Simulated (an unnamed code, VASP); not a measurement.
## Al in VASP and in the unnamed code

```
CELL_PARAMETERS angstrom
3.46692 0.00000 0.00000
-1.73346 3.00244 0.00000
0.00000 0.00000 11.32285
ATOMIC_POSITIONS crystal
Al 0.00000 0.00000 0.09375
Al 0.00000 0.00000 0.59375
Al 0.00000 0.00000 0.40625
Al 0.00000 0.00000 0.90625
Al 0.33333 0.66667 0.15625
Al 0.66667 0.33333 0.65625
Al 0.33333 0.66667 0.34375
Al 0.66667 0.33333 0.84375
```

Alike in both runs: task relaxation of cell and atoms; functional PBE; k mesh 6 × 6 × 2; occupations gaussian, width 0.1 eV; no spin polarisation.

```csv
,VASP,unnamed code
version,VASP 6.6.1,unnamed code
potentials or method,"VASP PAW PBE potentials, release 64 (Al)","scalar-relativistic, plane waves, PAW"
plane-wave cutoff (eV),600,420
valence electrons in the cell,24,24
```

|  | VASP | unnamed code | unnamed code less VASP |
| --- | --- | --- | --- |
| gap on the k mesh at the Fermi level, each at its own relaxed structure (eV) | none | none | - |
| relaxed volume (Å³/atom) | 22.61 | 22.64 | +0.037 |
| relaxed cell length with the largest relative difference (Å) | 10.935 | 10.953 | +0.0174 |
| energy change over the relaxation (meV/atom) | -2294 | -2292 | +2.1 |

A gap of «none» marks a metal or a gap that the smearing closes.

Caveats: the volume moved by over 15 %.
